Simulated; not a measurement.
## What moves the pressure of MnSb?

```yaml
crystal:
  lattice:
    - [0.00000, 2.78582, 2.78582]
    - [2.78582, 0.00000, 2.78582]
    - [2.78582, 2.78582, 0.00000]
  atoms:
    - { symbol: Mn, position: [0.00000, 0.00000, 0.00000] }
    - { symbol: Sb, position: [0.50000, 0.50000, 0.50000] }
```

Atoms are numbered in the order listed.

The structure comes from a relaxation in the same program, started in the rocksalt type, and has space group Fm-3m. Whether it is a known phase or the ground state wasn't checked.

Other magnetic orders may lie lower; this is the state that the run reached.

Level of theory: DFT, PBE, all-electron LAPW, scalar-relativistic.

Settings: a Γ-centred 11×11×11 k mesh, Fermi–Dirac smearing of 0.03 eV, basis error target 1 meV/atom, spin-polarised from start moments Mn1 4 μB.

Spin–orbit coupling is off unless a change turns it on.

In this reference run the pressure is 0.1 GPa (positive in compression). Each change below is made alone, on the same k mesh, with fractional coordinates held unless an atom is moved; x, y and z are the Cartesian axes.

Problem. Order the changes by the shift of the pressure, most negative first.
A. spin-orbit coupling on
B. functional lda
C. volume scaled by 0.98
D. no relativity
E. no spin polarisation
F. functional r2scan

Solution. E (-13.7 GPa), B (-7.0 GPa), A (0.0 GPa), D (+0.4 GPa), C (+1.3 GPa), F (+2.4 GPa).

Time and hardware: 7 timed runs behind this (inputs of 2 atoms) needed 29 s to 12 min of wall time each (median 69 s), on one thread of Arm Neoverse V2 (where recorded). Some hosts were shared with other jobs. The program was a development build.
